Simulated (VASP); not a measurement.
# CaO in VASP: relaxation of the atoms with PBE

Aim: the relaxation of the atoms of CaO with PBE.

Program: VASP 6.6.1. These are calculated values, not measurements. Logs are shortened: lines on timing, memory, paths and dates and some standing lists are left out, and cuts for length are marked.

## Step 1: Starting point

The cell holds a slab with vacuum, 10 atoms: a = 3.380 Å, b = 4.780 Å, c = 20.760 Å, α = 90.00°, β = 90.00°, γ = 90.00°.

The cell was built by a generator and needn't be a form met in nature.

## Step 2: Relaxation of the atoms, PBE

INCAR reads:

```
SYSTEM = CaO
PREC     = Accurate       ! precision mode
ENCUT    = 520            ! plane-wave cutoff, eV
EDIFF    = 1E-6           ! SCF threshold, eV
ISMEAR   = 0              ! smearing method
SIGMA    = 0.03           ! smearing width, eV
LREAL    = .FALSE.        ! projectors in reciprocal space
LASPH    = .TRUE.         ! aspherical terms in the spheres
NELM     = 120            ! most SCF steps
ALGO     = Fast           ! electronic algorithm
ISIF     = 2              ! what is computed and relaxed
LWAVE    = .FALSE.        ! write WAVECAR
LCHARG   = .FALSE.        ! write CHGCAR
LDIPOL   = .TRUE.       
IDIPOL   = 3            
DIPOL    = 0.5 0.5 0.500
GGA      = PE             ! functional
IBRION   = 2              ! ionic algorithm
NSW      = 90             ! ionic steps
EDIFFG   = -0.01          ! ionic threshold
KPAR     = 4
```

KPOINTS reads:

```
Automatic mesh
0
G
  8 6 1
  0 0 0
```

POSCAR reads:

```
CaO
1.0
    3.3799704000      0.0000000000      0.0000000000
    0.0000000000      4.7800000000      0.0000000000
    0.0000000000      0.0000000000     20.7599000000
Ca O
5 5
Direct
    0.0000000000      0.0000000000      0.3371885200
    0.5000000000      0.5000000000      0.4185954700
    0.0000000000      0.0000000000      0.5000024100
    0.5000000000      0.5000000000      0.5814093500
    0.0000000000      0.0000000000      0.6628114800
    0.0000000000      0.5000000000      0.3371885200
    0.5000000000      0.0000000000      0.4185954700
    0.0000000000      0.5000000000      0.5000024100
    0.5000000000      0.0000000000      0.5814093500
    0.0000000000      0.5000000000      0.6628114800
```

Potentials or basis: VASP PAW PBE potentials, release 64 (Ca_sv, O).

Launch:

```bash
> cat potpaw_PBE.64/Ca_sv/POTCAR potpaw_PBE.64/O/POTCAR > POTCAR
> mpirun -np 4 vasp_std > vasp.out
```

OUTCAR:

```text
SYSTEM = CaO
   PREC = Accurate
   ENCUT = 520
   EDIFF = 1E-6
   ISMEAR = 0
   LREAL = .FALSE.
   LASPH = .TRUE.
   NELM = 120
   ISIF = 2
   GGA = PE
   IBRION = 2
   NSW = 90
   EDIFFG = -0.01

 ion  position               nearest neighbor table
   1  0.000  0.000  0.337-   6 2.39   6 2.39   7 2.39   7 2.39
   2  0.500  0.500  0.419-   7 2.39   7 2.39   8 2.39   8 2.39   6 2.39   6 2.39
   3  0.000  0.000  0.500-   8 2.39   8 2.39   9 2.39   7 2.39   7 2.39   9 2.39
   4  0.500  0.500  0.581-  10 2.39  10 2.39   9 2.39   9 2.39   8 2.39   8 2.39
   5  0.000  0.000  0.663-   9 2.39   9 2.39  10 2.39  10 2.39
   6  0.000  0.500  0.337-   1 2.39   1 2.39   2 2.39   2 2.39
   7  0.500  0.000  0.419-   2 2.39   2 2.39   3 2.39   3 2.39   1 2.39   1 2.39
   8  0.000  0.500  0.500-   3 2.39   3 2.39   4 2.39   2 2.39   2 2.39   4 2.39
   9  0.500  0.000  0.581-   5 2.39   5 2.39   4 2.39   4 2.39   3 2.39   3 2.39
  10  0.000  0.500  0.663-   4 2.39   4 2.39   5 2.39   5 2.39

  LATTYP: Found a simple orthorhombic cell.
 ALAT       =     3.3799704000
 B/A-ratio  =     1.4142135683
 C/A-ratio  =     6.1420360368

  Lattice vectors:

 A1 = (   3.3799704000,   0.0000000000,   0.0000000000)
 A2 = (   0.0000000000,   4.7800000000,   0.0000000000)
 A3 = (   0.0000000000,   0.0000000000,  20.7599000000)

Analysis of symmetry for initial positions (statically):
=====================================================================
 Subroutine PRICEL returns:
 Original cell was already a primitive cell.

 Routine SETGRP: Setting up the symmetry group for a
 simple orthorhombic supercell.

 Subroutine GETGRP returns: Found  8 space group operations
 (whereof  8 operations were pure point group operations)
 out of a pool of  8 trial point group operations.

The static configuration has the point symmetry D_2h.

Analysis of symmetry for dynamics (positions and initial velocities):
=====================================================================
 Subroutine PRICEL returns:
 Original cell was already a primitive cell.

 Routine SETGRP: Setting up the symmetry group for a
 simple orthorhombic supercell.

 Subroutine GETGRP returns: Found  8 space group operations
 (whereof  8 operations were pure point group operations)
 out of a pool of  8 trial point group operations.

The dynamic configuration has the point symmetry D_2h.

 Subroutine INISYM returns: Found  8 space group operations
 (whereof  8 operations are pure point group operations),
 and found     1 'primitive' translations

----------------------------------------------------------------------------------------

                                     Primitive cell

  volume of cell :     335.4023

  direct lattice vectors                    reciprocal lattice vectors
     3.379970400  0.000000000  0.000000000     0.295860579  0.000000000  0.000000000
     0.000000000  4.780000000  0.000000000     0.000000000  0.209205021  0.000000000
     0.000000000  0.000000000 20.759900000     0.000000000  0.000000000  0.048169789

  length of vectors
     3.379970400  4.780000000 20.759900000     0.295860579  0.209205021  0.048169789

  position of ions in fractional coordinates (direct lattice)
     0.000000000  0.000000000  0.337188520
     0.500000000  0.500000000  0.418595470
     0.000000000  0.000000000  0.500002410
     0.500000000  0.500000000  0.581409350
     0.000000000  0.000000000  0.662811480
     0.000000000  0.500000000  0.337188520
     0.500000000  0.000000000  0.418595470
     0.000000000  0.500000000  0.500002410
     0.500000000  0.000000000  0.581409350
     0.000000000  0.500000000  0.662811480

  ion indices of the primitive-cell ions
   primitive index   ion index
                 1           1
                 2           2
                 3           3
                 4           4
                 5           5
                 6           6
                 7           7
                 8           8
                 9           9
                10          10

----------------------------------------------------------------------------------------

 KPOINTS: Automatic mesh

Automatic generation of k-mesh.
 Grid dimensions read from file:
 generate k-points for:    8    6    1

 Generating k-lattice:

  Cartesian coordinates                     Fractional coordinates (reciprocal lattice)
     0.036982572  0.000000000  0.000000000     0.125000000  0.000000000  0.000000000
     0.000000000  0.034867503  0.000000000     0.000000000  0.166666667  0.000000000
     0.000000000  0.000000000  0.048169789     0.000000000  0.000000000  1.000000000

  Length of vectors
     0.036982572  0.034867503  0.048169789

  Shift w.r.t. Gamma in fractional coordinates (k-lattice)
     0.000000000  0.000000000  0.000000000

 Subroutine IBZKPT returns following result:
 ===========================================

 Found     20 irreducible k-points:

 Following reciprocal coordinates:
            Coordinates               Weight
  0.000000  0.000000  0.000000      1.000000
  0.125000  0.000000  0.000000      2.000000
  0.250000  0.000000  0.000000      2.000000
  0.375000  0.000000  0.000000      2.000000
  0.500000  0.000000  0.000000      1.000000
  0.000000  0.166667  0.000000      2.000000
[... 12 lines left out ...]
  0.375000  0.500000  0.000000      2.000000
  0.500000  0.500000  0.000000      1.000000
   k-points           NKPTS =     20   k-points in BZ     NKDIM =     20   number of bands    NBANDS=     48
   number of dos      NEDOS =    301   number of ions     NIONS =     10
   total plane-waves  NPLWV = 161280
   dimension x,y,z NGX =    28 NGY =   36 NGZ =  160
   dimension x,y,z NGXF=    56 NGYF=   72 NGZF=  320
   ions per type =               5   5
   NGX,Y,Z   is equivalent  to a cutoff of  13.77, 12.52, 12.81 a.u.
   NGXF,Y,Z  is equivalent  to a cutoff of  27.54, 25.04, 25.63 a.u.
 SYSTEM =  CaO
   PREC   = accura    normal or accurate (medium, high low for compatibility)
   ISTART =      0    job   : 0-new  1-cont  2-samecut
   ICHARG =      2    charge: 1-file 2-atom 10-const
   ISPIN  =      1    spin polarized calculation?
   LNONCOLLINEAR =      F non collinear calculations
   LSORBIT =      F    spin-orbit coupling
   LASPH  =      T    aspherical Exc in radial PAW
   ENCUT  =  520.0 eV  38.22 Ry    6.18 a.u.   6.28  8.89 38.60*2*pi/ulx,y,z
   NELM   =    120;   NELMIN=  2; NELMDL= -5     # of ELM steps
   EDIFF  = 0.1E-05   stopping-criterion for ELM
   LREAL  =      F    real-space projection
   EDIFFG = -.1E-01   stopping-criterion for IOM
   NSW    =     90    number of steps for IOM
   IBRION =      2    ionic relax: 0-MD 1-quasi-New 2-CG
   NFREE  =      1    steps in history (QN), initial steepest desc. (CG)
   ISIF   =      2    stress and relaxation
   ISYM   =      2    0-nonsym 1-usesym 2-fastsym
   POTIM  = 0.5000    time-step for ionic-motion
   TEBEG  =    0.0;   TEEND  =   0.0 temperature during run
   PSTRESS=    0.0 pullay stress
   NELECT =      80.0000    total number of electrons
   NUPDOWN=      -1.0000    fix difference up-down
   EMIN   =  10.00;   EMAX   =-10.00  energy-range for DOS
   EFERMI =   0.00;   METHOD = LEGACY
   ISMEAR =     0;   SIGMA  =   0.03  broadening in eV -4-tet -1-fermi 0-gaus
   EFERMI_NEDOS =   21; number of points for ismear=-14 and -15
   IALGO  =     68    algorithm
   IMIX   =      4    mixing-type and parameters
     AMIX     =   0.40;   BMIX     =  1.00
     AMIX_MAG =   1.60;   BMIX_MAG =  1.00
  volume/ion in A,a.u.               =      33.54       226.34
  Fermi-wavevector in a.u.,A,eV,Ry     =   1.015273  1.918588 14.024602  1.030779
  Thomas-Fermi vector in A             =   2.148549
   LORBIT       =      0    0 simple, 1 ext, 2 COOP (PROOUT), +10 PAW based schemes
   GGA     = PE    functional components
   LHFCALC =     F    Hartree Fock is set to
   AEXX    =    0.0000 exact exchange contribution
   IVDW    =     0    specifies the selected vdW correction
   LEPSILON=     F    determine dielectric tensor
   LRPA    =     F    only Hartree local field effects (RPA)
 conjugate gradient relaxation of ions
 non-spin polarized calculation
 RMM-DIIS sequential band-by-band and
 Gauss-broadening in eV      SIGMA  =   0.03
  energy-cutoff  :      520.00
  volume of cell :      335.40
 maximum number of plane-waves:      9076
 NGX is ok and might be reduce to    28
   NGX = 13   NGY = 17   NGZ = 77

--------------------------------------- Ionic step        1  -------------------------------------------

 number of electron      80.0000001 magnetization

 Free energy of the ion-electron system (eV)
  ---------------------------------------------------
  ext. energy  EPLUGINS =         0.00000000
  ---------------------------------------------------
  free energy    TOTEN  =       -60.73219763 eV

  energy without entropy =      -60.73219763  energy(sigma->0) =      -60.73219763

------------------------ aborting loop because EDIFF is reached ----------------------------------------

  FORCE on cell =-STRESS in cart. coord.  units (eV):
  Direction    XX          YY          ZZ          XY          YZ          ZX
  --------------------------------------------------------------------------------------
  -------------------------------------------------------------------------------------
  Total        5.4299735     -7.5385531     -1.5842725      0.0000000      0.0000000      0.0000000
  in kB       25.9383439    -36.0107799     -7.5678831      0.0000000      0.0000000      0.0000000
  external PRESSURE =      -5.8801064 kB  Pullay stress =       0.0000000 kB
[... 339 lines left out ...]
--------------------------------------- Ionic step        9  -------------------------------------------

 number of electron      79.9999979 magnetization

 dipolmoment           0.000000      0.000000     -0.001911 electrons x Angstroem

 Free energy of the ion-electron system (eV)
  ---------------------------------------------------
  ext. energy  EPLUGINS =         0.00000000
  ---------------------------------------------------
  free energy    TOTEN  =       -60.94492645 eV

  energy without entropy =      -60.94492645  energy(sigma->0) =      -60.94492645

 E-fermi :  -0.6033     XC(G=0):  -5.0896

 val. band max:       -0.7598511394   @ k =   0.0000   0.0000   0.0000
 cond. band min:       1.2131506590   @ k =   0.0000   0.0000   0.0000
 fundamental gap:      1.9730017984
 Fermi energy:        -0.6033409274

 k-point     1 :       0.0000    0.0000    0.0000
  band No.  band energies     occupation
      1     -40.1710      2.00000
      2     -40.1504      2.00000
      3     -39.5746      2.00000
      4     -38.4426      2.00000
      5     -38.4261      2.00000
      6     -21.5834      2.00000
[... 1009 lines left out ...]
     47       4.7018      0.00000
     48       5.0535      0.00000

------------------------ aborting loop because EDIFF is reached ----------------------------------------

 vacuum level on the upper side and lower side of the slab       (xc-potential included)        -0.267        -0.246

  FORCE on cell =-STRESS in cart. coord.  units (eV):
  Direction    XX          YY          ZZ          XY          YZ          ZX
  --------------------------------------------------------------------------------------
  -------------------------------------------------------------------------------------
  Total        6.7800743     -5.9703604     -0.0178046      0.0000000      0.0000000      0.0000000
  in kB       32.3876161    -28.5197085     -0.0850506      0.0000000      0.0000000      0.0000000
  external PRESSURE =       1.2609523 kB  Pullay stress =       0.0000000 kB
[... 25 lines left out ...]
  FREE ENERGIE OF THE ION-ELECTRON SYSTEM (eV)
  ---------------------------------------------------
  free  energy   TOTEN  =       -60.9449264496 eV

  energy  without entropy=      -60.9449264496  energy(sigma->0) =      -60.94492645

 reached required accuracy - stopping structural energy minimisation

 vacuum level on the upper side and lower side of the slab         2.463         2.485
```

Run time: 9.5 min. Hardware: 4 MPI ranks of Intel Xeon Platinum 8488C (Sapphire Rapids), shared host; peak memory 0.59 GiB.

Results:

| Item | Value |
| --- | --- |
| Free energy | -60.9449 eV |
| Energy gained by relaxing | 21.3 meV/atom |
| Ionic steps | 9 |
| Largest force after relaxing | 0.009 eV/Å |
| Band gap on the k mesh | 1.97 eV, direct |

Forces in eV/Å, atoms in the order of the input:
```
Ca   0.000  0.000 -0.005
Ca   0.000  0.000 -0.006
Ca   0.000  0.000  0.000
Ca   0.000  0.000  0.006
Ca   0.000  0.000  0.005
O    0.000  0.000 -0.009
O    0.000  0.000 -0.005
O    0.000  0.000  0.000
O    0.000  0.000  0.005
O    0.000  0.000  0.009
```

Step by step:
```
step  energy change (eV)  largest force (eV/Å)  pressure (GPa)
   1              0.0000                0.9558           -0.59
   2             -0.1457                0.5003           -0.32
   3             -0.2047                0.2498            0.15
   4             -0.2048                0.2603            0.12
   5             -0.2111                0.1000            0.17
   6             -0.2111                0.1007            0.17
   7             -0.2124                0.0489            0.15
   8             -0.2127                0.0107            0.13
   9             -0.2127                0.0092            0.13
```

Final structure:
```xyz
10
Lattice="3.3800 0.0000 0.0000 0.0000 4.7800 0.0000 0.0000 0.0000 20.7599" Properties=species:S:1:pos:R:3 pbc="T T T"
Ca    0.0000    4.7800    7.0426
Ca    1.6900    2.3900    8.6027
Ca    0.0000    0.0000   10.3800
Ca    1.6900    2.3900   12.1573
Ca    3.3800    4.7800   13.7173
O     3.3800    2.3900    7.0643
O     1.6900    0.0000    8.5946
O     0.0000    2.3900   10.3800
O     1.6900    0.0000   12.1654
O     0.0000    2.3900   13.6956
```

Levels at points of the mesh, in eV from the valence-band top:
```csv
k point,band 36,band 37,band 38,band 39,band 40,band 41,band 42,band 43,band 44,band 45
"(0.00, 0.00, 0.00)",-0.60,-0.53,-0.46,-0.20,0.00,1.97,2.17,3.00,3.55,3.96
"(0.50, 0.00, 0.00)",-0.78,-0.63,-0.51,-0.45,-0.42,3.16,3.40,3.86,3.88,4.04
"(0.00, 0.50, 0.00)",-1.21,-1.03,-0.55,-0.35,-0.16,2.69,2.80,3.42,4.27,4.36
"(0.50, 0.50, 0.00)",-1.44,-1.13,-1.06,-0.66,-0.64,3.87,3.89,5.22,5.26,5.30
```
